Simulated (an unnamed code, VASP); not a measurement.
Given: the input of a run of the unnamed code on HgS.

Contents of input:

```
crystal:
  lattice:
    - [3.64616565, 0.0, 0.0]
    - [-1.82308283, 3.15767208, 0.0]
    - [0.0, 0.0, 5.86498322]
  atoms:
    - { symbol: Hg, position: [0.33333333, 0.66666667, 0.0] }
    - { symbol: S, position: [0.66666667, 0.33333333, 0.5] }
hamiltonian:
  xc: { exchange: pbe, correlation: pbe, exx: { coeff: 0.25, omega: 0.3 } }
  pseudopotentials: { kind: paw }
kpoints:
  mp_grid: { grid: [4, 4, 3] }
  band_path:
    path:
      - [[0.0, 0.0, 0.0], [0.5, 0.0, 0.0], [0.3333333333, 0.3333333333, 0.0], [0.0, 0.0, 0.0], [0.0, 0.0, 0.5], [0.5, 0.0, 0.5], [0.3333333333, 0.3333333333, 0.5], [0.0, 0.0, 0.5]]
      - [[0.5, 0.0, 0.5], [0.5, 0.0, 0.0]]
      - [[0.3333333333, 0.3333333333, 0.0], [0.3333333333, 0.3333333333, 0.5]]
    npoints: 4
scf:
  occupations: { method: fermi_dirac, width: 0.05 }
  n_extra_bands: 6
output:
  forces: true
  stress: true
  eigenvalues: true
  fatbands: false
```

Question: Set up the same calculation for VASP 6.6.1. Potentials there: VASP PAW PBE potentials, release 64 (Hg, S).

Answer: As run (the cutoff follows the program's own potentials):

File POSCAR:

```
HgS
1.0
    3.6461656500      0.0000000000      0.0000000000
   -1.8230828300      3.1576720800      0.0000000000
    0.0000000000      0.0000000000      5.8649832200
Hg S
1 1
Direct
    0.3333333300      0.6666666700      0.0000000000
    0.6666666700      0.3333333300      0.5000000000
```

File INCAR.step1:

```
ALGO = Normal
EDIFF = 1E-5
ENCUT = 520
GGA = PE
ISIF = 2
ISMEAR = -1
LASPH = True
LCHARG = False
LREAL = False
LWAVE = True
NBANDS = 16
NELM = 80
PREC = Accurate
SIGMA = 0.05
```

Contents of INCAR.step2:

```
ALGO = Normal
EDIFF = 1E-6
ENCUT = 520
GGA = PE
HFSCREEN = 0.3
ISIF = 2
ISMEAR = -1
ISTART = 1
LASPH = True
LCHARG = False
LHFCALC = True
LREAL = False
LWAVE = False
NBANDS = 16
NELM = 80
PREC = Accurate
PRECFOCK = Fast
SIGMA = 0.05
```

File KPOINTS:

```
k-points
0
Gamma
  4 4 3
```

Contents of KPOINTS_OPT:

```
path GMKGALHA,LM,KH
10
line-mode
reciprocal
 0.0000000000  0.0000000000  0.0000000000  G
 0.5000000000  0.0000000000  0.0000000000  M

 0.5000000000  0.0000000000  0.0000000000  M
 0.3333333333  0.3333333333  0.0000000000  K

 0.3333333333  0.3333333333  0.0000000000  K
 0.0000000000  0.0000000000  0.0000000000  G

 0.0000000000  0.0000000000  0.0000000000  G
 0.0000000000  0.0000000000  0.5000000000  A

 0.0000000000  0.0000000000  0.5000000000  A
 0.5000000000  0.0000000000  0.5000000000  L

 0.5000000000  0.0000000000  0.5000000000  L
 0.3333333333  0.3333333333  0.5000000000  H

 0.3333333333  0.3333333333  0.5000000000  H
 0.0000000000  0.0000000000  0.5000000000  A

 0.5000000000  0.0000000000  0.5000000000  L
 0.5000000000  0.0000000000  0.0000000000  M

 0.3333333333  0.3333333333  0.0000000000  K
 0.3333333333  0.3333333333  0.5000000000  H
```

Potentials or basis: VASP PAW PBE potentials, release 64 (Hg, S).

Launch:

```sh
$ cat potpaw_PBE.64/Hg/POTCAR potpaw_PBE.64/S/POTCAR > POTCAR
$ cp INCAR.step1 INCAR
$ mpirun -np 1 vasp_std > vasp.out
$ cp INCAR.step2 INCAR
$ mpirun -np 1 vasp_std > vasp.out
```

Both were run:

|  | VASP | unnamed code | unnamed code less VASP |
| --- | --- | --- | --- |
| gap on the k mesh at the Fermi level (eV) | none | none | - |
| pressure (GPa) | -7.4 | -7.3 | +0.02 |
| largest component of the traceless stress (GPa) | 1.18 | 1.12 | -0.059 |

A gap of «none» marks a metal or a gap that the smearing closes. The two sets of potentials don't hold the same shells in valence.

Caveats: the k mesh is coarse (spacing up to 0.50 Å⁻¹), so the values aren't converged, least of all with exact exchange; spin-orbit coupling is left out, which moves the levels of the heavy elements; the PAW data sets were made with another functional, which shifts forces and pressure a little (VASP); the PAW data sets come from PBE, with cores solved anew for the run's functional, which leaves a small shift of forces and pressure (unnamed code); the thresholds are loose for stress (unnamed code).

Time and hardware:

- unnamed code: 21 s of wall time on 1 NVIDIA H100 GPU, with 2 threads of an AMD EPYC 7R13 (Zen 3).

Each time is that of a single run on a host shared with other jobs, which can slow it. A run may also have computed things that aren't shown. The unnamed code was a development build. These times show the scale of the cost.
